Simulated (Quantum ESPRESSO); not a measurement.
# TePb (Fm-3m): a volume series of phonon spectra

Aim: how the vibrations of TePb shift with volume, and the expansion that follows.

Method: DFT LDA, scalar-relativistic, plane waves, GBRV ultrasoft pseudopotentials, in Quantum ESPRESSO 7.5.

## Step 1: The starting structure

It takes space group Fm-3m (No. 225, cubic). Conventional cell: a = 6.462 Å, b = 6.462 Å, c = 6.462 Å, α = 90.00°, β = 90.00°, γ = 90.00°. Te has 6 Pb at 3.23 Å nearest. Pb has 6 Te at 3.23 Å nearest. Farther neighbours and most contacts between anions are not listed.

## Step 2: Probe on a coarse mesh

A cheap single point shows whether the cell is a metal or an insulator and how far it is from rest; that sets the k-mesh and the occupations of what follows.

probe.in

```
&control
   calculation = 'scf'
   prefix = 'x'
   outdir = './tmp'
   pseudo_dir = './pseudo'
   tprnfor = .true.
   tstress = .true.
   verbosity = 'high'
/
&system
   ibrav = 0
   nat = 2
   ntyp = 2
   ecutwfc = 40.0
   ecutrho = 240.0
   occupations = 'smearing'
   smearing = 'gaussian'
   degauss = 0.01
/
&electrons
   conv_thr = 1.0d-07
   mixing_beta = 0.7
   electron_maxstep = 100
/
ATOMIC_SPECIES
 Te    127.6000  Te.upf
 Pb    207.2000  Pb.upf
CELL_PARAMETERS angstrom
     0.000000000    3.231000000    3.231000000
     3.231000000    0.000000000    3.231000000
     3.231000000    3.231000000    0.000000000
ATOMIC_POSITIONS crystal
 Te     0.500000000   0.500000000   0.500000000
 Pb     0.000000000   0.000000000   0.000000000
K_POINTS automatic
 6 6 6 0 0 0
```

Launch:

```sh
> OMP_NUM_THREADS=1 mpirun -n 8 pw.x -nk 8 -in probe.in > probe.out
```

The program printed:

```text
Program PWSCF v.7.5

     This program is part of the open-source Quantum ESPRESSO suite
     for quantum simulation of materials; please cite
         "P. Giannozzi et al., J. Phys.:Condens. Matter 21 395502 (2009);
         "P. Giannozzi et al., J. Phys.:Condens. Matter 29 465901 (2017);
         "P. Giannozzi et al., J. Chem. Phys. 152 154105 (2020);
     in publications or presentations arising from this work. More details at

     Message from routine setup:
     using ibrav=0 with symmetry is DISCOURAGED, use correct ibrav instead

     G-vector sticks info
     --------------------
     sticks:   dense  smooth     PW     G-vecs:    dense   smooth      PW
     Sum        1237     823    253                28571    15593    2637

     Using Slab Decomposition

     bravais-lattice index     =            0
     lattice parameter (alat)  =       8.6348  a.u.
     unit-cell volume          =     455.2369 (a.u.)^3
     number of atoms/cell      =            2
     number of atomic types    =            2
     number of electrons       =        20.00
     number of Kohn-Sham states=           14
     kinetic-energy cutoff     =      40.0000  Ry
     charge density cutoff     =     240.0000  Ry
     scf convergence threshold =      1.0E-07
     mixing beta               =       0.7000
     number of iterations used =            8  plain     mixing
     Exchange-correlation= SLA  PZ   NOGX NOGC
                           (   1   1   0   0   0   0   0)

     celldm(1)=   8.634771  celldm(2)=   0.000000  celldm(3)=   0.000000
     celldm(4)=   0.000000  celldm(5)=   0.000000  celldm(6)=   0.000000

     crystal axes: (cart. coord. in units of alat)
               a(1) = (   0.000000   0.707107   0.707107 )
               a(2) = (   0.707107   0.000000   0.707107 )
               a(3) = (   0.707107   0.707107   0.000000 )

     reciprocal axes: (cart. coord. in units 2 pi/alat)
               b(1) = ( -0.707107  0.707107  0.707107 )
               b(2) = (  0.707107 -0.707107  0.707107 )
               b(3) = (  0.707107  0.707107 -0.707107 )

     PseudoPot. # 1 for Te read from file:
     ./pseudo/Te.upf
     Pseudo is Ultrasoft + core correction, Zval =  6.0
     Using radial grid of  891 points,  5 beta functions with:
                l(1) =   0
                l(2) =   0
                l(3) =   1
                l(4) =   1
                l(5) =   2
     Q(r) pseudized with  6 coefficients,  rinner =    1.800   1.800   1.800
                                                       1.800   1.800

     PseudoPot. # 2 for Pb read from file:
     ./pseudo/Pb.upf
     Pseudo is Ultrasoft + core correction, Zval = 14.0
     Using radial grid of  899 points,  6 beta functions with:
                l(1) =   0
                l(2) =   0
                l(3) =   1
                l(4) =   1
                l(5) =   2
                l(6) =   2
     Q(r) pseudized with  6 coefficients,  rinner =    1.000   1.000   1.000
                                                       1.000   1.000

     atomic species   valence    mass     pseudopotential
     Te                6.00   127.60000     Te( 1.00)
     Pb               14.00   207.20000     Pb( 1.00)

     48 Sym. Ops., with inversion, found

                                    s                        frac. trans.

      isym =  1     identity

 cryst.   s( 1) = (     1          0          0      )
                  (     0          1          0      )
                  (     0          0          1      )

 cart.    s( 1) = (  1.0000000 -0.0000000  0.0000000 )
                  ( -0.0000000  1.0000000  0.0000000 )
                  ( -0.0000000  0.0000000  1.0000000 )

      isym =  2     180 deg rotation - cart. axis [0,0,1]

 cryst.   s( 2) = (     0          1         -1      )
                  (     1          0         -1      )
                  (     0          0         -1      )

 cart.    s( 2) = ( -1.0000000  0.0000000  0.0000000 )
                  (  0.0000000 -1.0000000  0.0000000 )
                  (  0.0000000 -0.0000000  1.0000000 )

      isym =  3     180 deg rotation - cart. axis [0,1,0]

 cryst.   s( 3) = (     0         -1          1      )
                  (     0         -1          0      )
                  (     1         -1          0      )

 cart.    s( 3) = ( -1.0000000 -0.0000000 -0.0000000 )
                  (  0.0000000  1.0000000 -0.0000000 )
                  (  0.0000000  0.0000000 -1.0000000 )

      isym =  4     180 deg rotation - cart. axis [1,0,0]

 cryst.   s( 4) = (    -1          0          0      )
                  (    -1          0          1      )
                  (    -1          1          0      )

 cart.    s( 4) = (  1.0000000  0.0000000 -0.0000000 )
                  ( -0.0000000 -1.0000000 -0.0000000 )
                  ( -0.0000000 -0.0000000 -1.0000000 )

      isym =  5     180 deg rotation - cart. axis [1,1,0]

 cryst.   s( 5) = (    -1          0          1      )
[...]
cart.    s( 5) = ( -0.0000000  1.0000000 -0.0000000 )
[...]
isym =  6     180 deg rotation - cart. axis [1,-1,0]

 cryst.   s( 6) = (     0         -1          0      )
[...]
cart.    s( 6) = (  0.0000000 -1.0000000 -0.0000000 )
[...]
isym =  7      90 deg rotation - cart. axis [0,0,-1]

 cryst.   s( 7) = (     0          1          0      )
[...]
cart.    s( 7) = (  0.0000000  1.0000000  0.0000000 )
[...]
isym =  8      90 deg rotation - cart. axis [0,0,1]

 cryst.   s( 8) = (     1          0         -1      )
[...]
cart.    s( 8) = ( -0.0000000 -1.0000000  0.0000000 )
[...]
isym =  9     180 deg rotation - cart. axis [1,0,1]

 cryst.   s( 9) = (    -1          1          0      )
[...]
cart.    s( 9) = (  0.0000000  0.0000000  1.0000000 )
[...]
isym = 10     180 deg rotation - cart. axis [-1,0,1]

 cryst.   s(10) = (     0          0         -1      )
[...]
cart.    s(10) = ( -0.0000000  0.0000000 -1.0000000 )
[...]
isym = 11      90 deg rotation - cart. axis [0,1,0]

 cryst.   s(11) = (     0          0          1      )
[...]
cart.    s(11) = ( -0.0000000 -0.0000000  1.0000000 )
[...]
isym = 12      90 deg rotation - cart. axis [0,-1,0]

 cryst.   s(12) = (     1         -1          0      )
[...]
cart.    s(12) = (  0.0000000 -0.0000000 -1.0000000 )
[...]
5.3571   6.7861   8.7918  11.2886  11.2887  11.7410

     occupation numbers
     1.0000   1.0000   1.0000   1.0000   1.0000   1.0000   1.0000   1.0000
     1.0000   1.0000   0.0000   0.0000   0.0000   0.0000

          k = 0.3536 0.1179-0.1179 (  1955 PWs)   bands (ev):

    -9.5200  -9.4979  -9.4867  -9.4727  -9.4701  -4.1425  -0.2644   5.1937
     5.2581   5.9096   9.2635  10.5077  10.6428  11.9849

     occupation numbers
     1.0000   1.0000   1.0000   1.0000   1.0000   1.0000   1.0000   1.0000
     1.0000   1.0000   0.0000   0.0000   0.0000   0.0000

          k =-0.2357-0.4714 0.4714 (  1942 PWs)   bands (ev):

    -9.5232  -9.5050  -9.4813  -9.4703  -9.4653  -3.4895  -1.2742   4.7869
     5.4802   5.8205   9.2339   9.5096  10.3181  13.4395

     occupation numbers
     1.0000   1.0000   1.0000   1.0000   1.0000   1.0000   1.0000   1.0000
     1.0000   1.0000   0.0000   0.0000   0.0000   0.0000

          k =-0.1179-0.3536 0.3536 (  1943 PWs)   bands (ev):

    -9.5158  -9.5087  -9.4796  -9.4706  -9.4699  -3.6734  -1.0696   4.4510
     6.1066   6.5533   8.4980   8.6889  11.0062  13.9823

     occupation numbers
     1.0000   1.0000   1.0000   1.0000   1.0000   1.0000   1.0000   1.0000
     1.0000   1.0000   0.0000   0.0000   0.0000   0.0000

          k = 0.0000-0.2357 0.2357 (  1943 PWs)   bands (ev):

[...]
occupation numbers
[...]
k = 0.4714 0.0000-0.0000 (  1948 PWs)   bands (ev):

[...]
occupation numbers
[...]
k =-0.1179-0.5893 0.5893 (  1941 PWs)   bands (ev):

[...]
occupation numbers
[...]
k =-0.0000-0.4714 0.4714 (  1935 PWs)   bands (ev):

[...]
occupation numbers
[...]
k =-0.7071 0.0000 0.0000 (  1964 PWs)   bands (ev):

    -9.5618  -9.4952  -9.4867  -9.4581  -9.4581  -3.2872  -0.3031   2.6175
[...]
occupation numbers
     1.0000   1.0000   1.0000   1.0000   1.0000   1.0000   1.0000   1.0000
[...]
k =-0.2357-0.4714 0.7071 (  1938 PWs)   bands (ev):

    -9.5314  -9.4992  -9.4847  -9.4691  -9.4654  -3.6161  -0.7740   4.0987
[...]
occupation numbers
     1.0000   1.0000   1.0000   1.0000   1.0000   1.0000   1.0000   1.0000
     1.0000   1.0000   0.0000   0.0000   0.0000   0.0000

          k =-0.1179-0.3536 0.5893 (  1944 PWs)   bands (ev):

    -9.5350  -9.5018  -9.4775  -9.4750  -9.4616  -3.2382  -1.1468   3.8000
     3.9072   6.7171   8.5181  11.5781  11.8849  13.7362

     occupation numbers
     1.0000   1.0000   1.0000   1.0000   1.0000   1.0000   1.0000   1.0000
     1.0000   1.0000   0.0000   0.0000   0.0000   0.0000

          k =-0.7071 0.2357 0.0000 (  1940 PWs)   bands (ev):

    -9.5486  -9.4950  -9.4863  -9.4678  -9.4581  -3.1733  -0.8179   2.9529
     3.7785   5.8604   9.8521  11.3977  13.0227  13.1330

     occupation numbers
     1.0000   1.0000   1.0000   1.0000   1.0000   1.0000   1.0000   1.0000
     1.0000   1.0000   0.0000   0.0000   0.0000   0.0000

     the Fermi energy is     7.4217 ev

!    total energy              =    -190.62287042 Ry
     estimated scf accuracy    <          6.3E-09 Ry
     smearing contrib. (-TS)   =      -0.00000110 Ry
     internal energy E=F+TS    =    -190.62286932 Ry

     The total energy is F=E-TS. E is the sum of the following terms:
     one-electron contribution =     -46.12745770 Ry
     hartree contribution      =      35.11659574 Ry
     xc contribution           =     -77.51379724 Ry
     ewald contribution        =    -102.09821012 Ry

     convergence has been achieved in   7 iterations

     negative rho (up, down):  1.611E-02 0.000E+00

     Forces acting on atoms (cartesian axes, Ry/au):

     atom    1 type  1   force =    -0.00000000   -0.00000000    0.00000000
     atom    2 type  2   force =    -0.00000000   -0.00000000    0.00000000
     The non-local contrib.  to forces
     atom    1 type  1   force =     0.00000000   -0.00000000   -0.00000000
     atom    2 type  2   force =     0.00000000    0.00000000   -0.00000000
     The ionic contribution  to forces
     atom    1 type  1   force =    -0.00000000    0.00000000   -0.00000000
     atom    2 type  2   force =    -0.00000000   -0.00000000   -0.00000000
     The local contribution  to forces
     atom    1 type  1   force =     0.00000000    0.00000000    0.00000000
     atom    2 type  2   force =     0.00000000    0.00000000    0.00000000
     The core correction contribution to forces
     atom    1 type  1   force =     0.00000000   -0.00000000    0.00000000
     atom    2 type  2   force =     0.00000000   -0.00000000    0.00000000
     The Hubbard contrib.    to forces
     atom    1 type  1   force =     0.00000000    0.00000000    0.00000000
     atom    2 type  2   force =     0.00000000    0.00000000    0.00000000
     The SCF correction term to forces
     atom    1 type  1   force =    -0.00000000    0.00000000    0.00000000
     atom    2 type  2   force =    -0.00000000   -0.00000000   -0.00000000

     Total force =     0.000000     Total SCF correction =     0.000000

     Computing stress (Cartesian axis) and pressure

     negative rho (up, down):  1.611E-02 0.000E+00
          total   stress  (Ry/bohr**3)                   (kbar)     P=      -18.35
  -0.00012473  -0.00000000  -0.00000000          -18.35       -0.00       -0.00
   0.00000000  -0.00012473  -0.00000000            0.00      -18.35       -0.00
  -0.00000000   0.00000000  -0.00012473           -0.00        0.00      -18.35

     kinetic stress (kbar)   6584.40      0.00      0.00
                                0.00   6584.40      0.00
                                0.00      0.00   6584.40

     local   stress (kbar)   3729.81     -0.00     -0.00
                               -0.00   3729.81      0.00
                               -0.00      0.00   3729.81

     nonloc. stress (kbar)    424.62      0.00     -0.00
                                0.00    424.62      0.00
                               -0.00      0.00    424.62

     hartree stress (kbar)   3782.52      0.00      0.00
                                0.00   3782.52     -0.00
                                0.00     -0.00   3782.52

     exc-cor stress (kbar)  15530.02      0.00      0.00
                                0.00  15530.02      0.00
                                0.00      0.00  15530.02

     corecor stress (kbar) -19072.39     -0.00     -0.00
                               -0.00 -19072.39     -0.00
                               -0.00     -0.00 -19072.39

     ewald   stress (kbar) -10997.33      0.00      0.00
                                0.00 -10997.33      0.00
                                0.00      0.00 -10997.33

     hubbard stress (kbar)      0.00      0.00      0.00
                                0.00      0.00      0.00
                                0.00      0.00      0.00

     DFT-D   stress (kbar)      0.00      0.00      0.00
[...]
XDM     stress (kbar)      0.00      0.00      0.00
[...]
dft-nl  stress (kbar)      0.00      0.00      0.00
                                0.00      0.00      0.00
                                0.00      0.00      0.00

     TS-vdW  stress (kbar)      0.00      0.00      0.00
                                0.00      0.00      0.00
                                0.00      0.00      0.00

     MDB     stress (kbar)      0.00      0.00      0.00
                                0.00      0.00      0.00
                                0.00      0.00      0.00

     3D-RISM stress (kbar)      0.00      0.00      0.00
                                0.00      0.00      0.00
                                0.00      0.00      0.00

     Writing all to output data dir ./tmp/x.save/ :
     XML data file, charge density, pseudopotentials, collected wavefunctions

   JOB DONE.
```

Elapsed: 2.2 s, on 8 MPI ranks of Arm Neoverse V2, shared host; 17 s of CPU time.

This step gave:

```yaml
volume_per_atom: 33.73 Å³
pressure: -1.835 GPa
gap_on_the_k_mesh: 0.6234 eV
```

The start is under -1.8 GPa at this level and looks like an insulator or semiconductor on this mesh.

(Continued in part 2 of 8.)

[Logs are printed without paths, hosts, clocks, repeated set-up lines and the standing remarks that a program may print on its own settings, such as how far it seeks lower states.]

[Hosts, paths, dates, database ids (printed as entryN), source tags and the programs' standing remarks are cut or masked in the printed files.]

[A step with changed settings may run another functional than the one named; its input shows which.]

[Of the runs on displaced cells, only some may be shown.]
